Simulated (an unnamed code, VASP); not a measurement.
**CaO: VASP beside the unnamed code**

The input INCAR:

```
SYSTEM = CaO
ALGO = Normal
EDIFF = 1E-7
EDIFFG = -0.04
ENCUT = 600
GGA = PE
IBRION = 2
ISIF = 3
ISMEAR = 0
LASPH = .True.
LCHARG = .False.
LREAL = .False.
LWAVE = .False.
NELM = 80
NSW = 90
PREC = Accurate
SIGMA = 0.1
```

File KPOINTS:

```
k-points
0
Gamma
  6 6 6
  0 0 0
```

The input POSCAR:

```
CaO
1.0
    3.2456635600      0.0000000000      0.0000000000
    0.0000000000      3.2456635600      0.0000000000
    0.0000000000      0.0000000000      3.2456635600
Ca O
1 1
Direct
    0.0000000000      0.0000000000      0.0000000000
    0.5000000000      0.5000000000      0.5000000000
```

Input for the unnamed code:

```yaml
crystal:
  lattice:
    - [3.24566356, 0.0, 0.0]
    - [0.0, 3.24566356, 0.0]
    - [0.0, 0.0, 3.24566356]
  atoms:
    - { symbol: Ca, position: [0.0, 0.0, 0.0] }
    - { symbol: O, position: [0.5, 0.5, 0.5] }
basis:
  ecutwfc: 420
kpoints:
  mp_grid: { grid: [6, 6, 6] }
hamiltonian:
  xc: pbe
scf:
  occupations: { method: gaussian, width: 0.1 }
  lower_state_search: "off"
output:
  forces: true
  stress: true
  eigenvalues: true
relax:
  adjacent_minimum: "off"
  f_tol: 0.04
  max_steps: 70
  cell: { stress_tol: 0.4 }
```

Change from the starting cell: species swapped into the HoIn type (Pm-3m, No. 221).

Alike in both runs: task relaxation of cell and atoms; functional PBE; k mesh 6 × 6 × 6; occupations gaussian, width 0.1 eV; no spin polarisation.

|  | VASP | unnamed code |
| --- | --- | --- |
| version | VASP 6.6.1 | unnamed code |
| potentials or method | VASP PAW PBE potentials, release 64 (Ca_sv, O) | scalar-relativistic, plane waves, PAW |
| plane-wave cutoff (eV) | 600 | 420 |
| valence electrons in the cell | 16 | 16 |

VASP gave:

- gap on the k mesh at the Fermi level, each at its own relaxed structure (eV): 2.77
- relaxed volume (Å³/atom): 12.71
- relaxed cell length with the largest relative difference (Å): 2.940
- energy change over the relaxation (meV/atom): -302

**Question.** Estimate the unnamed code's values.

**Answer.** gap on the k mesh at the Fermi level, each at its own relaxed structure (eV): 2.78; relaxed volume (Å³/atom): 12.63; relaxed cell length with the largest relative difference (Å): 2.934; energy change over the relaxation (meV/atom): -307.

Caveats: the volume moved by over 15 % (VASP). A k mesh can miss the band edges.

Time and hardware:

|  | VASP | unnamed code |
| --- | --- | --- |
| wall time | not given | 13 s |
| run on | 1 core | 1 thread |
| processor | Intel Xeon Platinum 8375C (Ice Lake) | AMD EPYC (Zen 3) |
| launch command | `mpirun -np 1 vasp_std > vasp.out` | `dft run input.yaml --threads 1 --pin off --max-ram 2560MiB --backend cpu --events-out ev --progress --plain --runs-dir out` |

Each run was timed once on a shared host, so it is rough. The unnamed code's time covers its whole relaxation, of 7 steps. The unnamed code was a development build.
